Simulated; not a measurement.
input.yaml:

```yaml
crystal:
  lattice:
    - [3.3544049875, 0.0, 0.0]
    - [0.0, 3.3544049875, 0.0]
    - [0.0, 0.0, 3.3544049875]
  atoms:
    - { symbol: Zr, position: [0.0, 0.0, 0.0] }
    - { symbol: Pt, position: [0.5, 0.5, 0.5] }
basis:
  ecutwfc: 420
  ecutrho_ratio: 4
kpoints:
  mp_grid: { grid: [10, 10, 10] }
  band_path:
    path:
      - [[0.0, 0.0, 0.0], [0.0, 0.5, 0.0], [0.5, 0.5, 0.0], [0.0, 0.0, 0.0], [0.5, 0.5, 0.5], [0.0, 0.5, 0.0]]
      - [[0.5, 0.5, 0.5], [0.5, 0.5, 0.0]]
    npoints: 14
hamiltonian:
  xc: pbe
scf:
  occupations: { method: gaussian, width: 0.05 }
  n_extra_bands: 13
output:
  forces: true
  stress: true
  eigenvalues: true
  populations: true
  dos: { projected: true, de: 0.02, nscf_kmesh: { grid: [15, 15, 15] } }
  bader: true
  write_density: true
  write_potential: true
  elf: true
  volumetric_format: npy
```

Launched as:
```sh
dft run input.yaml --threads 2 --pin off --max-ram 2662MiB --backend cpu --events-out ev --progress --plain --runs-dir out
```

The start was a prototype's sites filled with these elements; the Crystallography Open Database holds the compound in this structure.

Q: About how long does the run take on 2 threads of Arm Neoverse V1, on a shared host, and how much memory does it need?

A: About 9.3 s, with a peak of 0.35 GiB.

What the program printed, in part:

```
scf.n_extra_bands = 13 over 15 filled bands (N_el = 30.0): the run solves 28 bands
Pseudopotentials: kind: paw
Pseudopotential: Zr, paw, valence charge 12, recommended cutoff 420 eV (normal), Zr.paw
Pseudopotential: Pt, paw, valence charge 18, recommended cutoff 420 eV (normal), Pt.paw
Crystal: 2 atoms, lattice volume = 37.744 Å³
Basis set: ecut = 420 eV, 739 PW (Γ), exchange–correlation on 48×48×48 points (8 copies of the dense FFT grid, shifted against one another)
Bands: 28, of which v1, the nominal top of the filled ones, is band 15 counted from 1 (14 counted from 0)
Symmetry: 48 space group operations
Space group: Pm-3m (ITA 221), of the structure as read, at distance tolerance 3.4e-5 Å
k-points: 56 of 1000
Initial density: superposition of atomic densities (neutral atoms: chi_scale 0, normalization atom), corrected by the library's trained network
Initial wavefunctions: pseudopotential atomic-orbital guess
Functional: x = pbe(κ = 0.804, μ = 0.21951), c = pbe(β = 0.06672)
```

SCF trace (energy estimate counted from the last row):
| iteration | ΔE (eV) | density residual (eV) |
| --- | --- | --- |
| 1 | 1.8e-04 | 3.57e-3 |
| 2 | -4.7e-04 | 2.29e-3 |
| 3 | -2.7e-05 | 5.89e-5 |
| 4 | 0.000 | 4.65e-6 |
| 5 | 0.000 | 2.15e-8 |
| 6 | 0.000 | 7.57e-10 |

```
SCF 1 converged in 6 iterations: F = -16708.704401 eV  dr2 = 7.57e-10
NSCF: frozen V_eff on 86 k-points
NSCF: frozen V_eff on 120 k-points
SCF converged after 6 iterations
Free energy (F): -16708.704401 eV
E sigma→0 (E₀):  -16708.703589 eV
Entropy (-TS):   -0.001624 eV (-0.812 meV/atom)
Fermi energy:    18.361647 eV
--- Per-component energies (eV) ---
  E_band       = -277.007279
  E_kinetic    = 971.349632
  E_local      = -2402.048576  (includes V_loc(G=0)·N_el)
  E_nonlocal   = 277.779328
  E_hartree    = 870.495649
  E_xc         = -424.673459
  E_vxc        = -495.312956  (∫ρ·V_xc dr)
  E_paw        = -12407.942164  (= ΣΔE_a)
  E_vpaw       = -369.767164  (= ΣTr[D̂ρ^β])
  E_aug_tail   = 0.000215  (compensation charges beyond the density's cutoff)
  E_ewald      = -3593.663403
  E_smearing   = -0.001624  (= −TS)
--- Forces (eV/Å), atoms counted from 1 ---
  atom   1  Zr     0.00000000     0.00000000     0.00000000
  atom   2  Pt     0.00000000     0.00000000     0.00000000
--- Stress (GPa, compression-positive) ---
        0.002278       0.000000       0.000000
        0.000000       0.002278       0.000000
        0.000000       0.000000       0.002278
  P = ⅓ Tr σ = 0.0023 GPa (0.023 kbar)
--- Band table (eV; the first three rows and the last of 56) ---
  k-point 0: bands = ["-80.3229", "-34.5303", "-34.5303", "-34.5303", "-31.1223", "-8.9752", "-8.9752", "-8.9752", "10.2654", "12.9100", "12.9100", "15.2331", "15.2331", "15.2331", "19.1696", "19.1696", "22.1348", "22.1348", "22.1348", "25.2091", "25.2091", "25.2091", "31.7231", "32.2075", "32.2075", "32.2075", "35.9258", "35.9258"]
  k-point 1: bands = ["-80.3228", "-34.5334", "-34.5300", "-34.5300", "-31.1188", "-9.0119", "-8.9734", "-8.9734", "10.4564", "12.9863", "13.0393", "15.2116", "15.2116", "15.2722", "18.9972", "19.2261", "21.5330", "21.5330", "22.0375", "24.5109", "26.0213", "26.0213", "32.1707", "32.3742", "32.5215", "32.5215", "35.8812", "36.0802"]
  k-point 2: bands = ["-80.3227", "-34.5417", "-34.5294", "-34.5294", "-31.1095", "-9.1067", "-8.9686", "-8.9686", "11.0027", "13.2041", "13.3874", "15.1605", "15.1605", "15.3787", "18.5368", "19.2619", "20.5203", "20.5203", "21.7825", "23.2395", "27.6665", "27.6665", "32.1020", "32.9234", "33.4016", "33.4016", "36.3113", "36.4034"]
  k-point 55: bands = ["-80.3213", "-34.5522", "-34.5522", "-34.5522", "-31.0412", "-9.2571", "-9.2571", "-9.2571", "14.2439", "14.2439", "14.2439", "15.9641", "15.9641", "15.9641", "16.6096", "16.6096", "20.3417", "22.6530", "22.6530", "26.9346", "26.9346", "26.9346", "28.1868", "29.1059", "29.1059", "29.1059", "41.4285", "41.4285"]
--- Löwdin populations: 2 sites ---
  site symbol       q [e]
     0     Zr     11.8564
     1     Pt     17.9038
--- Bader charges: 2 sites ---
  site symbol  charge [e]  shift [e]
     0     Zr      1.6003     0.0002
     1     Pt     -1.6003     0.0002
  estimated error of the sums over rays = 3.8e-4 e
```

In short (PBE): pressure 0.0 GPa, gap on the mesh zero (metallic).

Absolute energies hang on the potentials; compare differences alone.

Spin–orbit coupling, which matters for such heavy elements, is left out.
